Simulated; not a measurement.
A trial cell of Hf2Zr5B, before relaxation:

```
CELL_PARAMETERS angstrom
3.20000 0.00000 0.00000
-1.60000 2.77128 0.00000
0.00000 0.00000 18.20000
ATOMIC_POSITIONS crystal
Zr 0.66667 0.33333 0.21430
Zr 0.33333 0.66667 0.35710
Zr 0.33333 0.66667 0.78570
Zr 0.66667 0.33333 0.64290
Zr 0.00000 0.00000 0.50000
Hf 0.66667 0.33333 0.92860
Hf 0.33333 0.66667 0.07140
B 0.00000 0.00000 0.00000
```

Computed with an electronic-structure code, DFT PBE, scalar-relativistic, plane waves, PAW. Cutoff 420 eV, Gaussian smearing, Γ-centred meshes. Cell and atoms relax first on a coarse mesh, the cell is then made exact in the group found at 0.06 to 0.08 Å, and last on a converged mesh; the steps can't lower the symmetry of their start. No spin polarisation.

A guess keeps its type if space group and coordination stay and the shape of the cell changes little (axis ratios within about 15 %, angles within 6°); the volume may change.

Question: Will the relaxed cell still be of the starting type?

Answer: It keeps its type. The symmetry stays P-3m1 (No. 164). The volume per atom grows by 6.1 %, from 20.2 to 21.4 Å³. The shortest distance goes from 2.26 Å (Hf–B) to 2.32 Å (Hf–B). The ratio c/a of the conventional cell changes by a factor of 0.97. Counting neighbours within 15 % of an atom's shortest distance, the start has B 6, Hf 3, Zr 12 and the end B 6, Hf 3, Zr 12.

The last run used a 12×12×2 mesh (in the run's order of axes) for its 8-atom cell and Gaussian smearing of 0.10 eV. Spin–orbit coupling, which can matter for Hf, is left out. A structure relaxed within its symmetry needn't be a true minimum. Another cell of the same search, in P-3m1, lies 106 meV/atom lower, so this cell isn't the stable form at this level.

Wall-clock times, where recorded: PBE single point (8 atoms), 9.4 s; PBE cell relaxation (3 runs, 8 to 16 atoms), 16 s to 2.2 min each. They ran on one thread of Intel Xeon 6975P-C (Granite Rapids). Launch command: `dft run input.yaml --threads 1 --pin off --max-ram 2560MiB --backend cpu --events-out ev --progress --plain --runs-dir out`. The times give a sense of scale, and aren't a controlled comparison. The hosts were shared, so the times are rough. The program was a development build.
